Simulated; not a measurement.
An input:

```yaml
crystal:
  lattice:
    - [-2.2592229202, 2.2592229202, 1.2335357144]
    - [2.2592229202, -2.2592229202, 1.2335357144]
    - [2.2592229202, 2.2592229202, -1.2335357144]
  atoms:
    - { symbol: Cr, position: [0.0, 0.0, 0.0], spin: 1.5 }
    - { symbol: Cr, position: [0.75, 0.25, 0.5], spin: 1.5 }
hamiltonian:
  xc: r2scan
  pseudopotentials:
    kind: paw
    paw:
      Cr: "pseudopotentials/Cr.paw"
basis:
  ecutwfc: 500
  fft_grid_basis: typed
kpoints:
  mp_grid: { grid: [14, 14, 10], shift: [0, 0, 0] }
magnetization:
  spin_polarized: true
scf:
  occupations: { method: fermi_dirac, width: 0.05 }
relax:
  max_steps: 60
  f_tol: 0.01
  cell: {}
```

and its output:

```
Warning: crystal.symmetry: narrowed to the stabiliser of the k-point mesh — unitary ops 16 → 4; excluded 12 operations that carry a point of the 14×14×10 mesh (shift [0, 0, 0]) off the mesh (the run samples exactly the mesh kpoints.mp_grid names, as under crystal.symmetry.detect: false, and its converged state has the mesh's symmetry, not the crystal's; ε∞, the Born charges and the force constants of a linear response (`dielectric:` by the response, `phonons.method: dfpt`) are averaged over those of the crystal's operations that the state keeps within a tolerance, where `mesh_tensors`, `unaveraged_element` or `gamma_mean_max_change_ev_ang2` stands beside them; a row that `dielectric.field_direction` solves alone is averaged likewise, with nothing beside; a Γ-centred mesh of equal divisions is mapped onto itself by every operation and keeps the whole group, as does a half-shifted one under kpoints.further_shifts: images)
Engine: dft, x86_64-unknown-linux-gnu
Pseudopotentials: kind: paw
Pseudopotential: Cr, paw, valence charge 14, recommended cutoff 500 eV (meta_gga) 
Functional definition: r2SCAN
  parameter k0 = 0.174
  parameter k1 = 0.065
  parameter a1 = 4.9479
  exchange = r2scan_x(k0 = k0, k1 = k1, a1 = a1)
  correlation = r2scan_c
Crystal: 2 atoms, lattice volume = 25.184 Å³
Basis set: ecut = 500 eV, 633 PW (Γ), exchange–correlation on 100×100×100 points (64 copies of the dense FFT grid, shifted against one another)
Bands: 20, of which v1, the nominal top of the filled ones, is band 14 counted from 1 (13 counted from 0)
Symmetry: 4 space group operations
k-points: 534 of 1960
Non-local potential: Cr, projectors of the file, l = 0: 3, l = 1: 2, l = 2: 3, l = 3: 1
PAW form: soft (Blöchl's): semilocal exchange-correlation on the pseudo side does not see the compensation charge
PAW frozen core: Cr, regenerated for the run's functional (the file was generated under x = pbe(κ = 0.804, μ = 0.2195149727645171), c = pbe(β = 0.06672455060314922))
PAW one-centre angular grid: Cr, 590 points (default); XC on 160 Gauss nodes
Initial density: superposition of atomic densities (chi_scale 0.1, normalization cell)
Starting moments: Σ|m| = 3 μB on 2 of 2 sites
Initial wavefunctions: pseudopotential atomic-orbital guess
Functional: x = r2scan, c = r2scan; τ floored in thin density (d = 2e-4 eV/Å³)
SCF iter   1: F=—  HF=-6765.874875 eV  |F-HF|=—  |Δ(HF+E_count)|=         —  Δρ=1.21e-1 (↑1.21e-1 ↓7.15e-2)  dr2=7.41e0  dr2_τ=3.38e-2  dr2_m=2.58e-1  M=2.032 μB ∫|m|=2.034 μB  β_m=0.93  ethr=3.10e-3  ⟨swp⟩=3.6  Hψ=75312  notcnv=0
Mixer restart at iter 1: flushing history
SCF iter   2: F=—  HF=-6763.392724 eV  |F-HF|=—  |Δ(HF+E_count)|=    2.48e0  Δρ=5.28e-2 (↑5.28e-2 ↓5.00e-2)  dr2=2.30e0  dr2_τ=2.36e-2  dr2_m=8.45e-3  M=1.843 μB ∫|m|=1.877 μB  β_m=0.73  ethr=3.10e-3  ⟨swp⟩=2.4  Hψ=48144  notcnv=0  defer=627  κ⁻¹=1.0e0(r=1)
SCF iter   3: F=—  HF=-6763.019628 eV  |F-HF|=—  |Δ(HF+E_count)|=   3.73e-1  Δρ=1.77e-2 (↑1.64e-2 ↓1.77e-2)  dr2=1.40e-1  dr2_τ=4.06e-3  dr2_m=1.62e-3  M=1.566 μB ∫|m|=1.659 μB  β_m=1.00  ethr=3.10e-3  ⟨swp⟩=2.2  Hψ=41808  notcnv=0  defer=625  κ⁻¹=3.1e-2(r=2)
SCF iter   4: F=—  HF=-6763.515554 eV  |F-HF|=—  |Δ(HF+E_count)|=         —  Δρ=4.86e-2 (↑4.86e-2 ↓4.58e-2)  dr2=5.40e-2  dr2_τ=1.79e-2  dr2_m=4.76e-1  M=0.511 μB ∫|m|=0.632 μB  β_m=1.00  ethr=4.99e-4  ⟨swp⟩=2.9  Hψ=43595  notcnv=0  defer=566
Mixer restart at iter 4: flushing history
...
SCF iter   6: F=—  HF=-6764.474286 eV  |F-HF|=—  |Δ(HF+E_count)|=   6.27e-6  Δρ=1.16e-5 (↑1.16e-5 ↓9.50e-6)  dr2=4.83e-8  dr2_τ=1.13e-9  dr2_m=3.26e-9  M=0.000 μB ∫|m|=0.000 μB  β_m=0.30  ethr=1.72e-9  ⟨swp⟩=2.0  Hψ=34368  notcnv=0  κ⁻¹=1.9e-5(r=5)
SCF iter   7: F=—  HF=-6764.474287 eV  |F-HF|=—  |Δ(HF+E_count)|=   9.10e-7  Δρ=8.75e-6 (↑8.75e-6 ↓6.02e-6)  dr2=1.94e-8  dr2_τ=5.70e-10  dr2_m=4.18e-9  M=-0.000 μB ∫|m|=0.000 μB  β_m=0.41  ethr=1.72e-10  ⟨swp⟩=2.4  Hψ=34608  notcnv=0  κ⁻¹=4.7e-6(r=6)
SCF iter   8: F=—  HF=-6764.474287 eV  |F-HF|=—  |Δ(HF+E_count)|=   3.92e-7  Δρ=2.16e-6 (↑1.62e-6 ↓2.16e-6)  dr2=6.48e-10  dr2_τ=3.43e-11  dr2_m=2.52e-10  M=-0.000 μB ∫|m|=0.000 μB  β_m=0.33  ethr=6.91e-11  ⟨swp⟩=2.0  Hψ=36649  notcnv=0  κ⁻¹=6.2e-7(r=7)
SCF iter   9: F=-6764.474287 eV  HF=-6764.474287 eV  |F-HF|=1.20e-9  |Δ(HF+E_count)|=   1.74e-8  Δρ=2.23e-6 (↑1.83e-6 ↓2.23e-6)  dr2=2.62e-9  dr2_τ=1.33e-11  dr2_m=4.10e-11  M=-0.000 μB ∫|m|=0.000 μB  ethr=2.31e-12  ⟨swp⟩=1.0  Hψ=60036  notcnv=0
the starting moments were not kept: the SCF closed with an absolute magnetisation of 4.7e-6 μB, where they sum to 3 μB in size (2 sites). That is at most 0.1 of that sum. Measured as dr2_m measures the in/out step, that magnetisation stands 9.1e-12 eV from none, at or under the dr2_threshold of 2.0e-7 eV: it is no larger than a step whose dr2_m would equal this threshold.
SCF 14 converged in 9 iterations: F = -6764.474287 eV  dr2 = 2.62e-9
relax step  14: F+E_penalty+E_count = -6764.47428739 eV  Δ(F+E_penalty+E_count) = -4.196e-4 eV  max|allowed force component| = 3.139e-4 eV/Å  Δτ_max = 0.0000 Å  P = -0.021 GPa  Ω = 23.046 Å³  energy of the carried Pulay correction = -2.366e-5 eV  (9 SCF iters, dr2 threshold 2.00e-7 eV, accepted)
Crystal: 2 atoms, lattice volume = 23.044 Å³
iter 1 solved again at ethr=2.31e-9 eV; its pass at ethr=3.10e-3 eV (dr2=6.45e-7 eV) is discarded
SCF iter   1: F=—  HF=-6764.474284 eV  |F-HF|=—  |Δ(HF+E_count)|=         —  Δρ=5.65e-5 (↑5.07e-5 ↓5.65e-5)  dr2=7.33e-7  dr2_τ=1.55e-6  dr2_m=3.32e-7  M=0.000 μB ∫|m|=0.000 μB  β_m=0.44  ethr=2.31e-9  ⟨swp⟩=2.0  Hψ=100544  notcnv=0
SCF iter   2: F=—  HF=-6764.474292 eV  |F-HF|=—  |Δ(HF+E_count)|=   7.11e-6  Δρ=3.43e-5 (↑3.21e-5 ↓3.43e-5)  dr2=1.10e-7  dr2_τ=8.23e-9  dr2_m=1.38e-7  M=0.000 μB ∫|m|=0.000 μB  β_m=0.42  ethr=2.31e-9  ⟨swp⟩=2.0  Hψ=36455  notcnv=0  κ⁻¹=1.0e0(r=1)
SCF iter   3: F=—  HF=-6764.474292 eV  |F-HF|=—  |Δ(HF+E_count)|=   2.99e-7  Δρ=2.29e-5 (↑2.08e-5 ↓2.29e-5)  dr2=5.48e-8  dr2_τ=3.85e-9  dr2_m=5.18e-8  M=0.000 μB ∫|m|=0.000 μB  β_m=0.34  ethr=3.93e-10  ⟨swp⟩=1.7  Hψ=27282  notcnv=0  κ⁻¹=1.6e-2(r=2)
SCF iter   4: F=—  HF=-6764.474292 eV  |F-HF|=—  |Δ(HF+E_count)|=   2.44e-7  Δρ=5.50e-6 (↑5.50e-6 ↓4.11e-6)  dr2=4.00e-9  dr2_τ=2.70e-10  dr2_m=1.15e-9  M=0.000 μB ∫|m|=0.000 μB  β_m=0.30  ethr=1.96e-10  ⟨swp⟩=2.0  Hψ=35164  notcnv=0  κ⁻¹=8.2e-4(r=3)
SCF iter   5: F=—  HF=-6764.474292 eV  |F-HF|=—  |Δ(HF+E_count)|=   9.15e-9  Δρ=3.53e-6 (↑3.53e-6 ↓2.29e-6)  dr2=1.20e-9  dr2_τ=8.07e-11  dr2_m=6.52e-10  M=0.000 μB ∫|m|=0.000 μB  β_m=0.32  ethr=1.43e-11  ⟨swp⟩=1.7  Hψ=24022  notcnv=0  κ⁻¹=3.2e-4(r=4)
SCF iter   6: F=—  HF=-6764.474292 eV  |F-HF|=—  |Δ(HF+E_count)|=   4.96e-9  Δρ=8.11e-7 (↑8.11e-7 ↓6.26e-7)  dr2=7.31e-11  dr2_τ=4.03e-12  dr2_m=4.35e-11  M=-0.000 μB ∫|m|=0.000 μB  β_m=0.30  ethr=4.28e-12  ⟨swp⟩=2.2  Hψ=35161  notcnv=0  κ⁻¹=2.5e-5(r=5)
SCF iter   7: F=-6764.474292 eV  HF=-6764.474292 eV  |F-HF|=2.73e-12  |Δ(HF+E_count)|=  4.08e-10  Δρ=4.73e-7 (↑4.73e-7 ↓4.07e-7)  dr2=7.43e-11  dr2_τ=1.38e-12  dr2_m=9.52e-12  M=0.000 μB ∫|m|=0.000 μB  ethr=1.00e-12  ⟨swp⟩=1.0  Hψ=49805  notcnv=0
the starting moments were not kept: the SCF closed with an absolute magnetisation of 6.2e-6 μB, where they sum to 3 μB in size (2 sites). That is at most 0.1 of that sum. Measured as dr2_m measures the in/out step, that magnetisation stands 9.9e-12 eV from none, at or under the dr2_threshold of 3.0e-8 eV: it is no larger than a step whose dr2_m would equal this threshold.
SCF 15 converged in 7 iterations: F = -6764.474292 eV  dr2 = 7.43e-11
relax step  15: F+E_penalty+E_count = -6764.47429209 eV  Δ(F+E_penalty+E_count) = -4.704e-6 eV  max|allowed force component| = 1.171e-4 eV/Å  Δτ_max = 0.0001 Å  P = +0.008 GPa  Ω = 23.044 Å³  energy of the carried Pulay correction = -2.194e-5 eV  (7 SCF iters, dr2 threshold 3.03e-8 eV, accepted)
```

The run was cut off at its time limit.
